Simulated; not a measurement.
# Lattice dynamics at Γ of C3N4 (β-Si3N4 sites, P6_3/m)

Perturbation theory with PBEsol in a PAW code on the PBEsol cell, ground state and force constants on a 6×6×8 mesh. Simulation only: spin-unpolarised, and no claim that this is the phase found in nature.

The symmetry is P6_3/m (No. 176, hexagonal); conventional cell a = 6.411 Å, c = 2.407 Å, 6.12 Å³ an atom. Around C lie 4 N at 1.45–1.46 Å; around N lie 3 C at 1.46 Å; around N lie 3 C at 1.45 Å.

```cif
data_structure
_symmetry_space_group_name_H-M 'P6_3/m'
_symmetry_Int_Tables_number 176
_cell_length_a 6.4112
_cell_length_b 6.4112
_cell_length_c 2.4068
_cell_angle_alpha 90.000
_cell_angle_beta 90.000
_cell_angle_gamma 120.000
_cell_volume 85.67
loop_
_atom_site_label
_atom_site_type_symbol
_atom_site_symmetry_multiplicity
_atom_site_Wyckoff_symbol
_atom_site_fract_x
_atom_site_fract_y
_atom_site_fract_z
_atom_site_occupancy
C1 C 6 h 0.22721 0.82183 0.75000 1
N1 N 2 d 0.33333 0.66667 0.75000 1
N2 N 6 h 0.96706 0.66983 0.75000 1
```

Optical modes without the longitudinal term:

| ω (cm⁻¹) | degeneracy | IR intensity, summed over the level ((D/Å)²/amu) |
| --- | --- | --- |
| 173 | 1 | 0.00 |
| 296 | 2 | 0.00 |
| 402 | 2 | 0.00 |
| 405 | 1 | 0.00 |
| 431 | 1 | 0.00 |
| 476 | 1 | 0.96 |
| 550 | 2 | 4.14 |
| 585 | 2 | 0.00 |
| 612 | 1 | 0.00 |
| 674 | 1 | 0.00 |
| 687 | 2 | 0.00 |
| 870 | 2 | 0.00 |
| 903 | 1 | 0.00 |
| 919 | 2 | 102.89 |
| 1000 | 1 | 0.00 |
| 1044 | 1 | 0.00 |
| 1086 | 1 | 0.00 |
| 1106 | 2 | 67.55 |
| 1110 | 2 | 0.00 |
| 1125 | 2 | 0.00 |
| 1174 | 2 | 0.00 |
| 1190 | 1 | 76.20 |
| 1267 | 1 | 0.00 |
| 1300 | 2 | 59.97 |
| 1350 | 2 | 0.00 |
| 1364 | 1 | 0.00 |

All optical modes at Γ are real, from 173 to 1364 cm⁻¹ without the longitudinal term; this says nothing of other wave vectors. With the long-range field the highest mode reaches 1399 cm⁻¹. Of the real levels 6 are infrared active, the strongest at 919 cm⁻¹.

The electronic dielectric tensor ε∞ is 5.13 along x and y, 4.91 along z. With the ions relaxed, ε⁰ is 7.9 along x and y, 6.4 along z. Born charges, averaged over directions: C +2.29, N -1.84 to -1.68 e. The program notes that the ground state's band table doesn't vouch for all the bands that the response reads.

For comparison, on the r2SCAN cell the mean ε∞ is 4.81 with r2SCAN (ground state on 6×6×8; least gap 3.76 eV).

Time and hardware: 7 timed runs behind this took 7 s to 2.6 min of wall time each (median 23 s), on one NVIDIA H100 GPU, with 2 threads of AMD EPYC 7R13 (Zen 3). Of these: r2SCAN single point (14 atoms), 7 s; PBE band structure (14 atoms), 8.3 s; r2SCAN relaxation (14 atoms), 14 s; PBE relaxation (14 atoms), 23 s; PBEsol relaxation (14 atoms), 27 s; PBEsol phonon run, 1.8 min. The times give a sense of scale, and aren't a controlled comparison. The hosts were shared, and the program was a development build.
